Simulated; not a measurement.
An input:

```yaml
crystal:
  lattice:
    - [2.512249849, 0.0, 0.0]
    - [-1.2561249245, 2.1756721899, 0.0]
    - [0.0, 0.0, 4.0561539047]
  atoms:
    - { symbol: Co, position: [0.3333333333, 0.6666666667, 0.25], spin: 1.722 }
    - { symbol: Co, position: [0.6666666667, 0.3333333333, 0.75], spin: 1.722 }
hamiltonian:
  xc: revpbe
  pseudopotentials:
    kind: paw
    paw:
      Co: "pseudopotentials/Co.paw"
basis:
  ecutwfc: 420
  fft_grid_basis: typed
kpoints:
  mp_grid: { grid: [23, 23, 13], shift: [0, 0, 0] }
magnetization:
  spin_polarized: true
scf:
  occupations: { method: fermi_dirac, width: 0.05 }
```

Terminal output

```
Engine: dft, x86_64-unknown-linux-gnu
Pseudopotentials: kind: paw
Pseudopotential: Co, paw, valence charge 17, recommended cutoff 420 eV (normal) 
Functional definition: revPBE
  parameter kappa = 1.245
  parameter beta = 0.06672455060314922
  exchange = pbe_x(kappa = kappa, mu = beta*pi^2/3)
  correlation = pbe_c(beta = beta)
Crystal: 2 atoms, lattice volume = 22.170 Å³
Basis set: ecut = 420 eV, 415 PW (Γ)
Bands: 23, of which v1, the nominal top of the filled ones, is band 17 counted from 1 (16 counted from 0)
Symmetry: 24 space group operations
Space group: P63/mmc (ITA 194), of the structure as read, at distance tolerance 2.8e-5 Å
Magnetic group: BNS 194.263 (UNI 1493), of the structure as read, at distance tolerance 2.8e-5 Å
k-points: 392 of 6877
Non-local potential: Co, projectors of the file, l = 0: 3, l = 1: 2, l = 2: 3, l = 3: 1
PAW form: soft (Blöchl's): semilocal exchange-correlation on the pseudo side does not see the compensation charge
PAW frozen core: Co, regenerated for the run's functional, and the local potential with it (the file was generated under x = pbe(κ = 0.804, μ = 0.2195149727645171), c = pbe(β = 0.06672455060314922))
PAW one-centre angular grid: Co, 590 points (default); XC on 64 Gauss nodes
Initial density: superposition of atomic densities (chi_scale 0.1, normalization cell)
Starting moments: Σ|m| = 3.444 μB on 2 of 2 sites
Initial wavefunctions: pseudopotential atomic-orbital guess
Functional: x = revpbe(κ = 1.245, μ = 0.2195149727645171), c = pbe(β = 0.06672455060314922)
SCF iter   1: F=—  HF=-10258.619749 eV  |F-HF|=—  |Δ(HF+E_count)|=         —  Δρ=1.10e-1 (↑1.66e-2 ↓1.10e-1)  dr2=2.04e0  dr2_m=4.51e-1  M=3.471 μB ∫|m|=3.624 μB  β_m=0.30  ethr=3.10e-3  ⟨swp⟩=5.5  Hψ=68178  notcnv=0
Mixer restart at iter 1: flushing history
SCF iter   2: F=—  HF=-10258.022491 eV  |F-HF|=—  |Δ(HF+E_count)|=   5.97e-1  Δρ=5.23e-2 (↑2.93e-2 ↓5.23e-2)  dr2=1.37e-1  dr2_m=3.25e-1  M=3.485 μB ∫|m|=3.691 μB  β_m=0.40  ethr=3.10e-3  ⟨swp⟩=2.3  Hψ=31878  notcnv=0  defer=395
SCF iter   3: F=—  HF=-10258.708123 eV  |F-HF|=—  |Δ(HF+E_count)|=   6.86e-1  Δρ=2.00e-2 (↑2.00e-2 ↓1.73e-2)  dr2=3.59e-3  dr2_m=6.88e-2  M=3.417 μB ∫|m|=3.688 μB  β_m=0.54  ethr=4.02e-4  ⟨swp⟩=2.5  Hψ=28782  notcnv=0  defer=395
SCF iter   4: F=—  HF=-10259.192843 eV  |F-HF|=—  |Δ(HF+E_count)|=   4.85e-1  Δρ=1.13e-2 (↑1.13e-2 ↓9.02e-3)  dr2=5.36e-2  dr2_m=1.13e-3  M=3.327 μB ∫|m|=3.660 μB  β_m=0.77  ethr=1.06e-5  ⟨swp⟩=2.1  Hψ=36640  notcnv=0  defer=363
SCF iter   5: F=—  HF=-10259.272138 eV  |F-HF|=—  |Δ(HF+E_count)|=   7.93e-2  Δρ=2.11e-3 (↑2.11e-3 ↓8.42e-4)  dr2=4.73e-4  dr2_m=3.92e-4  M=3.271 μB ∫|m|=3.629 μB  β_m=0.89  ethr=1.06e-5  ⟨swp⟩=2.0  Hψ=36756  notcnv=0  defer=317
SCF iter   6: F=—  HF=-10259.275940 eV  |F-HF|=—  |Δ(HF+E_count)|=   3.80e-3  Δρ=1.15e-3 (↑1.15e-3 ↓4.51e-4)  dr2=2.69e-4  dr2_m=3.02e-5  M=3.257 μB ∫|m|=3.629 μB  β_m=0.82  ethr=1.39e-6  ⟨swp⟩=2.0  Hψ=37319  notcnv=0  defer=266
SCF iter   7: F=—  HF=-10259.275904 eV  |F-HF|=—  |Δ(HF+E_count)|=   3.60e-5  Δρ=3.63e-4 (↑1.26e-4 ↓3.63e-4)  dr2=1.61e-5  dr2_m=1.01e-5  M=3.258 μB ∫|m|=3.629 μB  β_m=0.91  ethr=7.90e-7  ⟨swp⟩=2.0  Hψ=25063  notcnv=0  defer=261
SCF iter   8: F=—  HF=-10259.275905 eV  |F-HF|=—  |Δ(HF+E_count)|=   1.43e-6  Δρ=9.60e-5 (↑3.77e-5 ↓9.60e-5)  dr2=2.25e-6  dr2_m=3.36e-7  M=3.257 μB ∫|m|=3.629 μB  β_m=0.87  ethr=4.72e-8  ⟨swp⟩=2.1  Hψ=23190  notcnv=0  defer=261
SCF iter   9: F=—  HF=-10259.275905 eV  |F-HF|=—  |Δ(HF+E_count)|=   3.78e-7  Δρ=1.20e-5 (↑1.20e-5 ↓7.44e-6)  dr2=3.17e-9  dr2_m=1.84e-8  M=3.257 μB ∫|m|=3.629 μB  β_m=0.94  ethr=6.60e-9  ⟨swp⟩=2.2  Hψ=23106  notcnv=0  defer=261
SCF iter  10: F=-10259.275905 eV  HF=-10259.275905 eV  |F-HF|=1.26e-8  |Δ(HF+E_count)|=   6.42e-9  Δρ=9.86e-6 (↑1.60e-6 ↓9.86e-6)  dr2=1.68e-8  dr2_m=4.04e-9  M=3.257 μB ∫|m|=3.629 μB  ethr=9.32e-12  ⟨swp⟩=1.0  Hψ=52904  notcnv=0
SCF 1 converged in 10 iterations: F = -10259.275905 eV  dr2 = 1.68e-8
SCF converged after 10 iterations
Magnetization: 3.2569 μB (18.6285 up, 15.3715 down)
Absolute magnetization: 3.6305 μB (∫|ρ↑−ρ↓|, with the PAW one-centre terms)
Spin contamination: 0.0652 ħ² per cell (⟨S²⟩ above its minimum at these occupations)
Per-site moments (μB) at R_I (Å): [(1.713563256402966, 1.0285152851197716), (1.7135632564029661, 1.0285152851197716)]
Free energy (F): -10259.275905 eV
Harris-Foulkes:  -10259.275905 eV  (|F-HF|=1.26e-8)
Internal energy: -10259.260555 eV  (E = F + TS)
E sigma→0 (E₀):  -10259.268230 eV
Entropy (-TS):   -0.015350 eV (-7.675 meV/atom)
Fermi energy:    18.326365 eV
--- Per-component energies (eV) ---
  E_band       = -501.028270
  E_kinetic    = 905.753186
  E_local      = -5725.706950  (includes V_loc(G=0)·N_el)
  E_nonlocal   = 907.440923
  E_hartree    = 2398.709623
  E_xc         = -317.827296
  E_vxc        = -409.642285  (∫ρ·V_xc dr)
  E_paw        = -3037.236970  (= ΣΔE_a)
  E_vpaw       = -976.305402  (= ΣTr[D̂ρ^β])
  E_aug_tail   = 0.000181  (compensation charges beyond the density's cutoff)
  E_ewald      = -5390.327344
  E_core_change = -0.065908  (= ΣΔE_core)
  E_smearing   = -0.015350  (= −TS)
  E_closure    = -0.000000  (closes the sum)
  Σ components = -10259.275905   (vs F -10259.275905, Δ=0.00e0)
```

Timing: the run behind this (2 atoms in its input) took 32 s of wall time on one thread (processor not recorded). The program was a development build.
